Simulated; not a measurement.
Ga₂PN as one 8-atom ordering (P-4m2) on the zincblende lattice, relaxed with r2SCAN. The symmetry is P-4m2 (No. 115, tetragonal); conventional cell a = 3.553 Å, c = 9.722 Å, 15.34 Å³ an atom. N is surrounded by 4 Ga at 2.02–2.05 Å; Ga is surrounded by 4 N at 2.02 Å; Ga is surrounded by 2 N at 2.05 Å and 2 P at 2.29 Å; P is surrounded by 4 Ga at 2.29 Å; Ga is surrounded by 4 P at 2.29 Å.

```cif
data_structure
_symmetry_space_group_name_H-M 'P-4m2'
_symmetry_Int_Tables_number 115
_cell_length_a 3.5529
_cell_length_b 3.5529
_cell_length_c 9.7218
_cell_angle_alpha 90.000
_cell_angle_beta 90.000
_cell_angle_gamma 90.000
_cell_volume 122.72
loop_
_atom_site_label
_atom_site_type_symbol
_atom_site_symmetry_multiplicity
_atom_site_Wyckoff_symbol
_atom_site_fract_x
_atom_site_fract_y
_atom_site_fract_z
_atom_site_occupancy
N1 N 2 g 0.50000 0.00000 0.09800 1
Ga1 Ga 1 b 0.50000 0.50000 0.00000 1
Ga2 Ga 2 e 0.00000 0.00000 0.79736 1
P1 P 2 g 0.50000 0.00000 0.64820 1
Ga3 Ga 1 c 0.50000 0.50000 0.50000 1
```

4 runs of the program on this cell differ in the functional (and in the settings that go with it). Levels are in eV from each run's valence top; v1 is the last filled band, c1 the first empty one.

Run A, mean stress +3.8 GPa (compression positive):

| point | v2 | v1 | c1 | c2 |
| --- | --- | --- | --- | --- |
| Γ | 0.00 | 0.00 | 0.59 | 1.89 |
| X | -0.41 | -0.38 | 1.58 | 1.81 |
| M | -3.00 | -2.99 | 1.71 | 1.71 |
| Z | -0.14 | -0.14 | 1.79 | 1.90 |
| R | -0.41 | -0.39 | 2.06 | 2.39 |
| A | -3.33 | -3.33 | 2.55 | 2.55 |

Run B, mean stress +0.5 GPa (compression positive):

| point | v2 | v1 | c1 | c2 |
| --- | --- | --- | --- | --- |
| Γ | 0.00 | 0.00 | 1.46 | 2.65 |
| X | -0.43 | -0.42 | 2.51 | 2.74 |
| M | -3.30 | -3.28 | 2.42 | 2.42 |
| Z | -0.14 | -0.14 | 2.56 | 2.70 |
| R | -0.43 | -0.42 | 3.00 | 3.32 |
| A | -3.60 | -3.60 | 3.31 | 3.31 |

Run C, mean stress +0.3 GPa (compression positive):

| point | v2 | v1 | c1 | c2 |
| --- | --- | --- | --- | --- |
| Γ | 0.00 | 0.00 | 2.14 | 3.36 |
| X | -0.43 | -0.43 | 3.21 | 3.44 |
| M | -3.32 | -3.30 | 3.12 | 3.12 |
| Z | -0.15 | -0.15 | 3.27 | 3.40 |
| R | -0.44 | -0.43 | 3.71 | 4.03 |
| A | -3.63 | -3.63 | 4.03 | 4.03 |

Run D, mean stress 0.0 GPa (compression positive):

| point | v2 | v1 | c1 | c2 |
| --- | --- | --- | --- | --- |
| Γ | 0.00 | 0.00 | 0.94 | 2.20 |
| X | -0.42 | -0.40 | 1.92 | 2.18 |
| M | -3.14 | -3.11 | 2.00 | 2.00 |
| Z | -0.14 | -0.14 | 2.08 | 2.18 |
| R | -0.43 | -0.40 | 2.39 | 2.74 |
| A | -3.46 | -3.46 | 2.84 | 2.84 |

**Question.** Match the runs to PBE, r2SCAN, HSE06, PBE0.

**Answer.** A is PBE, B is HSE06, C is PBE0, D is r2SCAN. In order of the gap: PBE 0.59, r2SCAN 0.94, HSE06 1.46, PBE0 2.14 eV.

Note: simulated data, non-magnetic, for a generated structure that need not be the stable one.

The program warns that its thresholds are loose for a hybrid's stress.

The meshes of the hybrids are coarse, so their gaps aren't converged to the digits shown.

Wall time of the runs with 8 atoms in the input: PBE band structure, 16 s on 2 threads; r2SCAN single point, 21 s on 2 threads; r2SCAN relaxation, 42 s on 2 threads; PBE0 single point, 51 s on one NVIDIA H100 GPU, with 2 threads; PBE relaxation, 73 s on 2 threads; HSE06 single point, 82 s on one NVIDIA H100 GPU, with 2 threads. They ran on 2 threads of AMD EPYC 7R13 (Zen 3), plus one NVIDIA H100 GPU for 2 of the runs. This isn't a like-for-like benchmark. The hosts were shared with other jobs. The program was a development build.
